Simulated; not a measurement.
**CdI2-type IrO2**

Level of theory: DFT, PBE, scalar-relativistic, collinear spin; plane waves to 420 eV with PAW datasets, Γ-centred 12×12×8 mesh, 0.05 eV Gaussian smearing; PAW files: the program's generated set soft_2.

```yaml
crystal:
  lattice:
    - [3.14815, 0.00000, 0.00000]
    - [-1.57407, 2.72638, 0.00000]
    - [0.00000, 0.00000, 5.15252]
  atoms:
    - { symbol: Ir, position: [0.00000, 0.00000, 0.00000] }
    - { symbol: O, position: [0.33333, 0.66667, 0.17297] }
    - { symbol: O, position: [0.66667, 0.33333, 0.82703] }
```

This is a trial structure; measured cells of the compound in the Crystallography Open Database are in space group P42/mnm.

The geometry is fixed. Moments are started on Ir in several ways. q is the propagation vector of an order in a doubled cell, in units of this cell's reciprocal vectors; doubled cells take an equivalent mesh or are counted from a ferromagnetic run in the same cell, unless said otherwise. Energies count from the first row, the state in which the cell was relaxed.

The starts:
- parallel, continued from the relaxation
- no spin polarisation
- antiparallel, q = (0, 0, 1/2)
- antiparallel, q = (0, 1/2, 0)
- small parallel moments

(1) Which start ends lowest, and how far above it lies the solution without spin polarisation?

Answer:

(1) No start ends more than 0.5 meV/atom under the solution without spin polarisation, so no stable magnetic order is resolved.

```tsv
start	largest typed moment (μB)	ΔE (meV/atom)	gap on the mesh (eV)	P (GPa)	final spin moments (μB)
parallel, continued from the relaxation	0.05	0.0	metal	0.0	Ir 0.09
no spin polarisation	0.00	0.3	metal	0.0	none
antiparallel, q = (0, 0, 1/2)	1.00	-0.2	metal	0.0	Ir 0.10, -0.10
antiparallel, q = (0, 1/2, 0)	1.00	0.0	metal	0.0	Ir 0.09
small parallel moments	0.50	0.0	metal	0.0	Ir 0.09
```

1 further start is left out (unconverged or without a whole record).

These starts lost their opposed signs and ended with parallel moments: antiparallel, q = (0, 1/2, 0).

Only orders that fit these small cells were tried, so the real crystal's order may be another.

Scalar-relativistic only: spin–orbit splittings of the heavy atoms' levels are missing. So small a moment in a metal hangs on mesh and smearing, and semilocal functionals can overstate it, so the real crystal may have none. Site moments are of spin, integrated over atomic spheres. The structure is built of weakly bound layers, and this functional has no dispersion term, so their spacing and all that hangs on it (volume, the soft elastic constants, low modes, dielectric constants) are poorly given.

Cost: 6 of the runs behind this (inputs of 3 to 6 atoms) took 2.8 s to 4 min of wall time each (median 24 s), on 2 threads of Arm Neoverse V2. Of these: PBE single point (4 runs, 3 to 6 atoms), 2.8 s to 4 min each; PBE cell relaxation (3 atoms), 39 s. Launch command: `dft run input.yaml --threads 2 --pin off --max-ram 2662MiB --backend cpu --events-out ev --progress --plain --runs-dir out`. The times give a sense of scale, and aren't a controlled comparison. The hosts were shared, so the times are rough. The program was a development build.
